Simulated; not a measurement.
## C (diamond)

Method: PBE with spin–orbit coupling; two-component spinors; PAW, 420 eV, 12×12×12 k-mesh, Gaussian smearing of 0.05 eV; PAW files: the program's generated set soft_2.

```yaml
crystal:
  lattice:
    - [0.00000, 1.78580, 1.78580]
    - [1.78580, 0.00000, 1.78580]
    - [1.78580, 1.78580, 0.00000]
  atoms:
    - { symbol: C, position: [0.75000, 0.75000, 0.75000] }
    - { symbol: C, position: [0.50000, 0.50000, 0.50000] }
```

The cell is relaxed to zero pressure at this level.

Path: Γ–X–U | K–Γ–L–W–X, with Γ = (0.000, 0.000, 0.000), X = (0.500, 0.000, 0.500), U = (0.625, 0.250, 0.625), K = (0.375, 0.375, 0.750), L = (0.500, 0.500, 0.500), W = (0.500, 0.250, 0.750) in reciprocal vectors of the calculation's cell.

Question: Is it a metal or an insulator, and if it has a gap, where are the band edges on this path?

Answer: An insulator with a gap of 4.13 eV on the path, the valence band topping at Γ and the conduction band bottoming between Γ and X; the smallest direct gap is 5.57 eV.

Bands as a text map, energy in eV from the Fermi level (dashes), each leg drawn with the same width:
```
  5.57 |                        *   *      **                  *      
  5.14 |  *    *        *          * *    **                          
  4.71 |               *       *     *    *                     *     
  4.29 |        *             *     *    *                       *    
  3.86 | *            *              ** *                             
  3.43 |***      *   *    ****        **                          *   
  3.00 |   *        * ****                                         *  
  2.57 |    **    ****                                              **
  2.14 |      ****                                                    
  1.71 |                                                              
  1.29 |                                                              
  0.86 |                                                              
  0.43 |                                                              
  0.00 |--------------------------------------------------------------
 -0.43 |                                                              
 -0.86 |                                                              
 -1.29 |                                                              
 -1.71 |                                                              
 -2.14 |**                           ****                             
 -2.57 | *                          * * **                            
 -3.00 |  *                        *      *                           
 -3.43 |  *                          *     *                          
 -3.86 |   *                      *  *   *  *                         
 -4.29 |   *                                 **                       
 -4.71 |                         *  *          ***                    
 -5.14 |    *                   *         *       **                  
 -5.57 |                            *              **                 
 -6.00 |     *                 *                     *                
        Γ         X         UK         Γ         L         W         X
```

Within 0.6 eV of the edges the projected states are 100 % C 2p at the top of the valence band and 56 % C 2p at the bottom of the conduction band. 

Semilocal functionals underestimate band gaps, commonly by a third or more.

Run time: the run behind this (2 atoms in its input, 2 SCF iterations) needed 8.8 s of wall time on 4 threads (processor not recorded). The program was a development build.
